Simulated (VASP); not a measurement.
# GaN: absorption at finite temperature by a displaced supercell

GaN, F-43m (no. 216), 2 atoms in the cell. PBE, special (one-shot) thermal displacements in a supercell, independent-particle optics; PAW potentials Ga_d, N (PBE set).

Variation: as recommended; Supercell: 3 × 3 × 3; Mesh for the optics: 4 × 4 × 4.

## Input

INCAR.step1:
```
SYSTEM = GaN
ALGO = Normal
EDIFF = 1E-8
EDIFFG = -0.001
EFERMI = MIDGAP
ENCUT = 400
GGA = PE
IBRION = 2
ISIF = 3
ISMEAR = 0
LASPH = .True.
LCHARG = .False.
LREAL = .False.
LWAVE = .False.
NELM = 100
NSW = 60
PREC = Accurate
SIGMA = 0.01
```

INCAR.step2:
```
SYSTEM = GaN
ALGO = Normal
EDIFF = 1E-7
EFERMI = MIDGAP
ENCUT = 400
GGA = PE
IBRION = 6
ISMEAR = 0
KPAR = 2
LASPH = .True.
LCHARG = .False.
LREAL = .False.
LWAVE = .False.
NELM = 100
NFREE = 2
NSW = 1
PHON_LMC = .True.
PHON_NSTRUCT = 0
PHON_NTLIST = 3
PHON_TLIST = 0.0 300.0 700.0
POTIM = 0.015
PREC = Accurate
SIGMA = 0.01
```

INCAR.step3:
```
SYSTEM = GaN
ALGO = Normal
CSHIFT = 0.02
EDIFF = 1E-6
EFERMI = MIDGAP
ENCUT = 400
GGA = PE
ISMEAR = 0
ISYM = 0
KPAR = 4
LASPH = .True.
LCHARG = .False.
LOPTICS = .True.
LREAL = Auto
LWAVE = .False.
NBANDS = 378
NCORE = 1
NEDOS = 3000
NELM = 100
PREC = Normal
SIGMA = 0.05
```

KPOINTS.step1:
```
k-points
0
Gamma
  11 11 11
```

KPOINTS.step2:
```
Automatic mesh
0
Gamma
  2 2 2
  0 0 0
```

KPOINTS.step3:
```
Automatic mesh
0
Gamma
  4 4 4
  0 0 0
```

POSCAR.step1:
```
GaN
1.0
    0.0000000000      2.2535006075      2.2535006075
    2.2535006075      0.0000000000      2.2535006075
    2.2535006075      2.2535006075      0.0000000000
Ga N
1 1
Direct
    0.0000000000      0.0000000000      0.0000000000
    0.2500000000      0.2500000000      0.2500000000
```

POSCAR.step2:
```
Ga N
 1.0000000000000000
     0.0000000000000000    6.7778593403531584    6.7778593403531584
     6.7778593403531584    0.0000000000000000    6.7778593403531584
     6.7778593403531584    6.7778593403531584    0.0000000000000000
 Ga  N
  27  27
Direct
  0.0000000000000000  0.0000000000000000 -0.0000000000000000
  0.0000000000000000  0.0000000000000000  0.3333333333333333
  0.0000000000000000  0.0000000000000000  0.6666666666666666
  0.0000000000000000  0.3333333333333333 -0.0000000000000000
  0.0000000000000000  0.3333333333333333  0.3333333333333333
  0.0000000000000000  0.3333333333333333  0.6666666666666666
  0.0000000000000000  0.6666666666666666 -0.0000000000000000
  0.0000000000000000  0.6666666666666666  0.3333333333333333
  0.0000000000000000  0.6666666666666666  0.6666666666666666
  0.3333333333333333  0.0000000000000000 -0.0000000000000000
  0.3333333333333333  0.0000000000000000  0.3333333333333333
  0.3333333333333333  0.0000000000000000  0.6666666666666666
  0.3333333333333333  0.3333333333333333 -0.0000000000000000
  0.3333333333333333  0.3333333333333333  0.3333333333333333
  0.3333333333333333  0.3333333333333333  0.6666666666666666
  0.3333333333333333  0.6666666666666666 -0.0000000000000000
  0.3333333333333334  0.6666666666666666  0.3333333333333334
  0.3333333333333333  0.6666666666666666  0.6666666666666666
  0.6666666666666666  0.0000000000000000 -0.0000000000000000
  0.6666666666666666  0.0000000000000000  0.3333333333333333
  0.6666666666666666  0.0000000000000000  0.6666666666666666
  0.6666666666666666  0.3333333333333333 -0.0000000000000000
  0.6666666666666666  0.3333333333333334  0.3333333333333334
  0.6666666666666666  0.3333333333333333  0.6666666666666666
  0.6666666666666666  0.6666666666666666 -0.0000000000000000
  0.6666666666666666  0.6666666666666666  0.3333333333333333
  0.6666666666666666  0.6666666666666666  0.6666666666666666
  0.0833333333333333  0.0833333333333333  0.0833333333333333
  0.0833333333333333  0.0833333333333333  0.4166666666666667
  0.0833333333333334  0.0833333333333334  0.7500000000000000
  0.0833333333333333  0.4166666666666667  0.0833333333333334
  0.0833333333333335  0.4166666666666668  0.4166666666666665
  0.0833333333333334  0.4166666666666668  0.7500000000000000
  0.0833333333333333  0.7500000000000000  0.0833333333333334
  0.0833333333333333  0.7500000000000000  0.4166666666666667
  0.0833333333333334  0.7500000000000000  0.7500000000000000
  0.4166666666666668  0.0833333333333334  0.0833333333333333
  0.4166666666666668  0.0833333333333335  0.4166666666666665
  0.4166666666666668  0.0833333333333334  0.7500000000000000
  0.4166666666666667  0.4166666666666667  0.0833333333333334
  0.4166666666666666  0.4166666666666666  0.4166666666666667
  0.4166666666666668  0.4166666666666668  0.7500000000000000
  0.4166666666666668  0.7500000000000001  0.0833333333333332
  0.4166666666666667  0.7500000000000000  0.4166666666666667
  0.4166666666666668  0.7500000000000000  0.7499999999999999
  0.7500000000000000  0.0833333333333333  0.0833333333333334
  0.7500000000000000  0.0833333333333333  0.4166666666666667
  0.7500000000000000  0.0833333333333334  0.7500000000000000
  0.7500000000000001  0.4166666666666668  0.0833333333333332
  0.7500000000000000  0.4166666666666667  0.4166666666666667
  0.7500000000000000  0.4166666666666668  0.7500000000000000
  0.7500000000000000  0.7500000000000000  0.0833333333333334
  0.7500000000000000  0.7500000000000000  0.4166666666666667
  0.7500000000000000  0.7500000000000000  0.7500000000000000
```

Commands (each step's output is kept before the next begins; the step before writes the POSCAR.T files):
```
cat potpaw_PBE.64/Ga_d/POTCAR potpaw_PBE.64/N/POTCAR > POTCAR
cp INCAR.step1 INCAR
cp KPOINTS.step1 KPOINTS
cp POSCAR.step1 POSCAR
mpirun -np 8 vasp_std > vasp.out
cp CONTCAR POSCAR
cp INCAR.step2 INCAR
cp KPOINTS.step2 KPOINTS
cp POSCAR.step2 POSCAR
mpirun -np 8 vasp_std > vasp.out
cp INCAR.step3 INCAR
cp KPOINTS.step3 KPOINTS
mpirun -np 8 vasp_std > vasp.out
cp POSCAR.T=0. POSCAR
mpirun -np 8 vasp_std > vasp.out
cp POSCAR.T=300. POSCAR
mpirun -np 8 vasp_std > vasp.out
cp POSCAR.T=700. POSCAR
mpirun -np 8 vasp_std > vasp.out
```

## Result

- Zero-point change of the gap (meV): -72

Gap at the supercell's Gamma point:

| T (K) | averaged edges (eV) | extreme levels (eV) | change (meV) |
|---|---|---|---|
| 0 | 1.591 | 1.551 | -71.5 |
| 300 | 1.558 | 1.510 | -104.4 |
| 700 | 1.464 | 1.393 | -198.5 |

Absorptive part of the dielectric function, broadened by 0.25 eV:

| E (eV) | atoms at rest | 0 K | 300 K | 700 K |
|---|---|---|---|---|
| 0.50 | 0.005 | 0.006 | 0.006 | 0.008 |
| 0.80 | 0.012 | 0.017 | 0.021 | 0.040 |
| 1.10 | 0.072 | 0.118 | 0.146 | 0.254 |
| 1.40 | 0.370 | 0.473 | 0.518 | 0.621 |
| 1.70 | 0.637 | 0.636 | 0.635 | 0.650 |
| 2.00 | 0.661 | 0.784 | 0.854 | 1.084 |
| 2.30 | 1.340 | 1.473 | 1.514 | 1.543 |
| 2.60 | 1.566 | 1.474 | 1.444 | 1.379 |
| 2.90 | 1.319 | 1.325 | 1.342 | 1.432 |
| 3.20 | 1.413 | 1.568 | 1.633 | 1.811 |
| 3.50 | 2.004 | 2.102 | 2.120 | 2.111 |
| 3.80 | 2.174 | 2.048 | 2.015 | 1.991 |
| 4.10 | 1.733 | 1.822 | 1.883 | 2.129 |
| 4.40 | 1.993 | 2.296 | 2.409 | 2.705 |
| 4.70 | 2.695 | 2.847 | 2.928 | 3.207 |
| 5.00 | 2.996 | 3.255 | 3.413 | 3.874 |
| 5.30 | 3.679 | 4.093 | 4.251 | 4.656 |
| 5.60 | 4.518 | 4.758 | 4.937 | 5.449 |
| 5.90 | 5.248 | 5.799 | 6.045 | 6.563 |

Limits: The shift is that of supercells of 54 atoms and isn't converged in their size; the gap is that between states which the supercell folds onto Gamma, and can miss the true band edges; in this polar crystal the coupling to long waves, often the larger part of the shift, is missing; the optics are of independent particles, without excitons, on a coarse mesh whose single transitions still show.

VASP 6.6.1 took 4386 s on 8 cores (Intel Xeon 6975P-C (Granite Rapids)), a shared host.
